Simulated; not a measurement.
All numbers below come from an electronic-structure code, DFT PBE, scalar-relativistic, plane waves, PAW. All cells share a 420 eV cutoff and Γ-centred k meshes spaced at most about 0.3 Å⁻¹ (about 0.25 or finer for metals, 2π included). Spin is collinear in cells that carry moments; the others ran without spin or lost their moments.

Temperature and zero-point effects are left out.

**Question.** Order these relaxed structures of CuNi₂O₃ by energy, lowest first, with the energy over the lowest of them.
A. (parallel moments up to 1.4 μB) Space group I4/mmm (No. 139), tetragonal, a = 2.931 Å, c = 13.207 Å. Cu has 4 O at 2.07 Å and 2 O at 2.34 Å; Ni has 5 O at 2.06–2.08 Å and 1 O at 2.21 Å; O on a site of symmetry 4/mmm has 4 Cu at 2.07 Å and 2 Ni at 2.21 Å; around O on a site of symmetry 4mm lie 5 Ni at 2.06–2.08 Å and 1 Cu at 2.34 Å.
B. (no moments) Space group P-3m1 (No. 164), trigonal, a = 2.951 Å, c = 7.359 Å. Cu is surrounded by 6 O at 2.20 Å; around Ni lie 6 O at 2.02–2.09 Å; around O on a site of symmetry -3m lie 6 Ni at 2.09 Å; around O on a site of symmetry 3m lie 3 Ni at 2.02 Å and 3 Cu at 2.20 Å.
C. (parallel moments up to 1.2 μB) Space group P-4m2 (No. 115), tetragonal, a = 2.819 Å, c = 7.882 Å. Cu has 4 O at 1.99 Å; around Ni lie 4 O at 2.00 Å and 1 O at 2.13 Å; O on a site of symmetry -4m2 has 4 Cu at 1.99 Å; O on a site of symmetry 2mm has 4 Ni at 2.00 Å and 1 Ni at 2.13 Å.

**Answer.** A (0 meV/atom), B (34 meV/atom), C (62 meV/atom). Counting O atoms around Cu and Ni (those within 1.25 times the shortest such distance or 1.15 times the sum of covalent radii, 1.27 where that leaves under three; a plus sign parts nearer from farther groups): A has Cu 4+2, Ni 6; B has Cu 6, Ni 6; C has Cu 4, Ni 5. All come from invented guesses. The lowest form computed isn't among them: it has Ni and Cu ordered on rock salt sites, space group Immm (No. 71), 9.4 Å³/atom and lies 15 meV/atom below the best shown.

The k mesh leaves some 4 meV/atom of noise in the energy of each metallic cell. In such compounds of Cu and Ni a zero gap at this level may well be an artefact, since no Hubbard U is applied. In P-3m1 an odd number of electrons in the primitive cell allows no gap without spin; a larger cell or a magnetic state could open one. Another magnetic order may lie lower. Cells relaxed within their symmetry can be saddle points. Some structure types and database cells were kept out of the candidates from the start, so a known form may be missing.
